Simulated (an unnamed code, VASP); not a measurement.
Ge in VASP and in the unnamed code

```
CELL_PARAMETERS angstrom
3.47965 0.00000 0.00000
-1.73982 3.01346 0.00000
0.00000 0.00000 6.04303
ATOMIC_POSITIONS crystal
Ge 0.00000 0.00000 0.78169
Ge 0.00000 0.00000 0.21831
```

Alike in both runs: task relaxation of cell and atoms; functional PBE; k mesh 6 × 6 × 4; occupations gaussian, width 0.1 eV; no spin polarisation.

```csv
,VASP,unnamed code
version,VASP 6.6.1,unnamed code
potentials or method,"VASP PAW PBE potentials, release 64 (Ge_d)","scalar-relativistic, plane waves, PAW"
plane-wave cutoff (eV),600,420
valence electrons in the cell,28,28
```

VASP gave:

| Quantity | Value |
| --- | --- |
| gap on the k mesh at the Fermi level, each at its own relaxed structure (eV) | none |
| relaxed volume (Å³/atom) | 19.69 |
| relaxed cell length with the largest relative difference (Å) | 2.836 |
| energy change over the relaxation (meV/atom) | -707 |

Task: What did the unnamed code give for the same quantities?

Result: gap on the k mesh at the Fermi level, each at its own relaxed structure (eV): none; relaxed volume (Å³/atom): 19.73; relaxed cell length with the largest relative difference (Å): 2.838; energy change over the relaxation (meV/atom): -707.

A gap of «none» marks a metal or a gap that the smearing closes.

Caveats: the volume moved by over 15 % (VASP).

Run times:

|  | VASP | unnamed code |
| --- | --- | --- |
| wall time | not given | 21 s |
| run on | 1 core | 1 thread |
| processor | AMD EPYC 9R45 (Zen 5) | Intel Xeon at 2.5 GHz (Skylake/Cascade Lake) |
| launch command | `mpirun -np 1 vasp_std > vasp.out` | `dft run input.yaml --threads 1 --pin off --max-ram 2560MiB --backend cpu --events-out ev --progress --plain --runs-dir out` |

Each time is that of a single run on a host shared with other jobs, which can slow it. The unnamed code's time covers its whole relaxation, of 8 steps. The unnamed code was a development build. These times show the scale of the cost.
